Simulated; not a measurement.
The calculation used DFT PBE, scalar-relativistic, plane waves, PAW. All cells share a 420 eV cutoff and Γ-centred k meshes spaced about 0.3 Å⁻¹ or finer (0.25 for metals, 2π included). No spin polarisation.

These are static total energies at zero pressure.

Compare these two cells of Ca3Y2, each relaxed at this level.

A.

```
CELL_PARAMETERS angstrom
9.95043 0.00000 0.00000
0.00000 9.95043 0.00000
0.00000 0.00000 3.87275
ATOMIC_POSITIONS crystal
Ca 0.17609 0.32391 0.50000
Ca 0.32391 0.82391 0.50000
Ca 0.82391 0.67609 0.50000
Ca 0.67609 0.17609 0.50000
Ca 0.00000 0.00000 0.00000
Ca 0.50000 0.50000 0.00000
Y 0.11744 0.61744 0.00000
Y 0.38256 0.11744 0.00000
Y 0.61744 0.88256 0.00000
Y 0.88256 0.38256 0.00000
```

B.

```
CELL_PARAMETERS angstrom
2.97337 1.71668 5.96996
-2.97337 1.71668 5.96996
0.00000 -3.43335 5.96996
ATOMIC_POSITIONS crystal
Ca 0.70057 0.70057 0.70057
Ca 0.29943 0.29943 0.29943
Ca 0.50000 0.50000 0.50000
Y 0.89948 0.89948 0.89948
Y 0.10052 0.10052 0.10052
```

Question: Which would you expect to be lower, and how large is the difference?

Answer: B is lower, by 70 meV/atom. A has space group P4/mbm (No. 127), 38.3 Å³/atom and no gap on its mesh; B has Ca and Y ordered on bcc sites, space group R-3m (No. 166), 36.6 Å³/atom and no gap. Counting all near atoms (those within 1.25 times the shortest distance at each site; a plus sign parts nearer from farther groups; a slash parts the counts of unlike sites), A has Ca 12/14, Y 11 and B has Ca 8+6, Y 8+6. The denser one is the lower, and pressure would at first widen the difference. Even the lower one lies +0.14 eV/atom against the reference forms of the elements (uncorrected), so neither is stable at this level. In A, around Ca on a site of symmetry m2m lie 6 Y at 3.49–3.55 Å, 2 Ca at 3.87 Å and 4 Ca at 4.15 Å; Ca on a site of symmetry 4/m is surrounded by 2 Ca at 3.87 Å, 4 Y at 3.98 Å and 8 Ca at 4.15 Å; Y has 1 Y at 3.31 Å, 6 Ca at 3.49–3.55 Å, 2 Y at 3.87 Å and 2 Ca at 3.98 Å. In B, around Ca on a site of symmetry 3m lie 4 Y at 3.56–3.63 Å, 4 Ca at 3.59–3.64 Å, 3 Ca at 4.18 Å and 3 Y at 4.19 Å; around Ca on a site of symmetry -3m lie 2 Ca at 3.59 Å, 6 Y at 3.63 Å and 6 Ca at 4.18 Å; Y has 7 Ca at 3.56–3.63 Å, 1 Y at 3.60 Å, 3 Y at 4.17 Å and 3 Ca at 4.19 Å. Both come from trial cells of a structure search, whose lowest cell (P4/nmm, 37.7 Å³/atom) lies 56 meV/atom below the lower of the two.

With atoms moved at random, B came back. A had no clear such test and can be a saddle point. Some structure types and database cells were kept out of the candidates from the start, so a known form may be missing.

Time and hardware: 3 of the runs behind this (PBE cell relaxation; inputs of 5 to 10 atoms) took 36 s to 3.8 min of wall time each, on one thread of Intel Xeon Platinum 8488C (Sapphire Rapids). Launch command: `dft run input.yaml --threads 1 --pin off --max-ram 2560MiB --backend cpu --events-out ev --progress --plain --runs-dir out`. The hosts were shared with other jobs. The program was a development build.
